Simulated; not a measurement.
Li4GePb: from a trial structure to a relaxed crystal

Computed with an electronic-structure code, DFT PBE, scalar-relativistic, plane waves, PAW. Cutoff 420 eV, Γ-centred k mesh, Gaussian smearing, no spin polarisation in the final step.

The start puts Li4GePb on the scheelite structure type (I4_1/a, No. 88), with Pb in place of Ca, Ge in place of W, Li in place of O, at a guessed volume.

```
Li Ge Pb
1.0
    -2.88955    2.88955    6.26845
     2.88955   -2.88955    6.26845
     2.88955    2.88955   -6.26845
Li Ge Pb
8 2 2
Direct
  0.59420 0.48630 0.40930
  0.23630 0.32700 0.39210
  0.07700 0.18490 0.59070
  0.93490 0.84420 0.60790
  0.15580 0.76370 0.09070
  0.51370 0.92300 0.10790
  0.67300 0.06510 0.90930
  0.81510 0.40580 0.89210
  0.75000 0.25000 0.50000
  0.00000 0.00000 0.00000
  0.25000 0.75000 0.50000
  0.50000 0.50000 0.00000
```

Steps on the 4×4×4 mesh (12 atoms). 12 of 16 steps are shown, and the free energy counts from the last. Trial steps that were taken back and renewals of the plane-wave basis can be among the rows.

| step | ΔF (meV/atom) | V (Å³/atom) | P (GPa) | largest force component (eV/Å) |
| --- | --- | --- | --- | --- |
| 1 | 703.0 | 17.45 | 15.48 | 2.000 |
| 2 | 420.0 | 19.45 | 7.75 | 1.320 |
| 4 | 121.5 | 21.35 | 0.74 | 0.304 |
| 5 | 84.1 | 20.61 | 0.65 | 0.082 |
| 6 | 65.6 | 20.49 | -0.13 | 0.026 |
| 8 | 39.1 | 18.61 | -0.15 | 0.149 |
| 9 | 37.7 | 18.87 | -0.57 | 0.034 |
| 11 | 36.6 | 18.49 | 0.02 | 0.009 |
| 12 | 11.6 | 18.49 | 1.66 | 0.010 |
| 13 | 2.1 | 18.74 | 0.80 | 0.006 |
| 15 | 0.1 | 19.21 | -0.06 | 0.004 |
| 16 | 0.0 | 19.21 | -0.07 | 0.004 |

A final relaxation ran on a 10×10×10 mesh. The relaxed crystal, I4_1/a (No. 88):

```cif
data_structure
_symmetry_space_group_name_H-M 'I4_1/a:1'
_symmetry_Int_Tables_number 88
_cell_length_a 5.1837
_cell_length_b 5.1837
_cell_length_c 17.1344
_cell_angle_alpha 90.000
_cell_angle_beta 90.000
_cell_angle_gamma 90.000
_cell_volume 460.41
loop_
_atom_site_label
_atom_site_type_symbol
_atom_site_symmetry_multiplicity
_atom_site_Wyckoff_symbol
_atom_site_fract_x
_atom_site_fract_y
_atom_site_fract_z
_atom_site_occupancy
Li1 Li 16 f 0.27676 0.25951 0.37693 1
Ge1 Ge 4 a 0.00000 0.50000 0.25000 1
Pb1 Pb 4 b 0.50000 0.00000 0.25000 1
```

| Quantity | Value |
| --- | --- |
| Volume per atom | 19.18 Å³ |
| Density | 4.44 g/cm³ |
| Energy over the elements | -0.12 eV/atom |
| Gap on the 10×10×10 mesh | 0 eV (a metal) |

The zero of energy is the elements' standard structures at the same level; no fitted shifts are applied.

The final run used a 10×10×10 mesh on its 12-atom cell and 0.10 eV smearing. For metals, differences of a few meV/atom aren't resolved. Spin–orbit coupling is left out.

Symmetry constrained the relaxation, so the result can be a saddle point.

Cost: 4 runs of about 9.7 core-minutes in all, on Arm Neoverse V2 (shared hosts).